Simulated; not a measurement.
Level of theory: DFT PBE, scalar-relativistic, plane waves, PAW. Settings: cutoff 420 eV, Γ-centred meshes spaced at most about 0.3 Å⁻¹, and about 0.25 Å⁻¹ or finer for metals (2π included), Gaussian smearing. Spin is collinear in cells that carry moments; the others ran without spin or lost their moments.

Temperature and zero-point effects are left out.

Two forms of Ba4Nb were relaxed alike.

A. (parallel moments up to 0.9 μB)

Space group P4/mmm (No. 123). a = 8.285 Å, b = 8.285 Å, c = 3.744 Å, α = 90.00°, β = 90.00°, γ = 90.00°
| atom | site | symmetry | x | y | z |
| --- | --- | --- | --- | --- | --- |
| Ba | 4k | m.2m | 0.2542 | 0.2542 | 0.5000 |
| Nb | 1c | 4/mmm | 0.5000 | 0.5000 | 0.0000 |

B. (no moments)

Space group Pm-3m (No. 221). a = 6.316 Å, b = 6.316 Å, c = 6.316 Å, α = 90.00°, β = 90.00°, γ = 90.00°
| atom | site | symmetry | x | y | z |
| --- | --- | --- | --- | --- | --- |
| Ba | 3c | 4/mm.m | 0.0000 | 0.5000 | 0.5000 |
| Ba | 1a | m-3m | 0.0000 | 0.0000 | 0.0000 |
| Nb | 1b | m-3m | 0.5000 | 0.5000 | 0.5000 |

**Question.** Which is lower in energy, and by how much?

**Answer.** B is lower, by 57 meV/atom. A has space group P4/mmm (No. 123), 51.4 Å³/atom and no gap on its mesh; B has space group Pm-3m (No. 221), 50.4 Å³/atom and no gap. Counting all near atoms (those within 1.25 times the shortest distance at each site; a plus sign parts nearer from farther groups; a slash parts the counts of unlike sites), A has Ba 8, Nb 10 and B has Ba 2/12+8, Nb 6. Their magnetic states differ too. Even the lower one lies +0.64 eV/atom against the reference forms of the elements (uncorrected), so neither is stable at this level. Both come from invented guesses. The lowest form computed isn't among them: it has space group I4/mmm (No. 139), 50.7 Å³/atom and lies 26 meV/atom below the best shown.

Another magnetic order may lie lower. Cells relaxed within their symmetry can be saddle points. Some types were kept out of the candidates beforehand, so the set may lack a known form.
